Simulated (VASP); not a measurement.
Results of a VASP single-point calculation on SnS₂ (CdCl2 (3R octahedral) bulk)

POSCAR

```
Sn S
 1.0000000000000000
     1.8307252304451918    1.0569697046097715    6.0176040151792112
    -1.8307252304451918    1.0569697046097715    6.0176040151792112
     0.0000000000000000   -2.1139394092195429    6.0176040151792112
 Sn  S
   1   2
Cartesian
 -0.0000000000000000 -0.0000000000000000  0.0000000000000000
 -0.0000000000000000  0.0000000000000000  4.5554451568981520
  0.0000000000000001  0.0000000000000001 13.4973668886394815
```

* gap between bands v and c: 0.92 eV
* least direct gap: 1.11 eV
* largest force: 0.06 eV/Å

Band v is the last that the valence electrons fill when counted band by band, and c is the next. Levels in eV from the top of v:

| point | v−1 | v | c | c+1 |
| --- | --- | --- | --- | --- |
| Γ | -0.37 | -0.11 | 1.69 | 3.36 |
| L | -1.26 | -0.61 | 1.62 | 4.42 |
| B1 | -0.89 | -0.79 | 2.40 | 5.16 |
| B | -0.89 | -0.79 | 2.40 | 5.16 |
| Z | -0.26 | -0.26 | 2.83 | 3.52 |
| X | -0.92 | -0.80 | 2.44 | 5.42 |
| Q | -0.92 | -0.80 | 2.44 | 5.42 |
| F | -0.33 | -0.19 | 0.92 | 4.16 |

**Question.** Which of these levels of theory gave these results?
A. PBE with spin–orbit coupling
B. PBEsol
C. PBE
D. r²SCAN
E. LDA
F. PBE0
G. HSE06

**Answer.** E.

The INCAR was:

```
LELF = .TRUE.
NBANDS = 20
LREAL = .FALSE.
SIGMA = 0.01
PREC = Accurate
ISIF = 2
NELM = 120
GGA = CA
NSW = 0
ENCUT = 520
EDIFF = 1E-7
LWAVE = .FALSE.
ISMEAR = 0
LASPH = .TRUE.
LCHARG = .TRUE.
IBRION = -1
```

The LDA single point behind this (3 atoms in its input) needed 3.8 min of wall time on one MPI rank of Intel Xeon Platinum 8488C. Command: `mpirun -np 1 vasp_std`. The host was shared with other jobs.
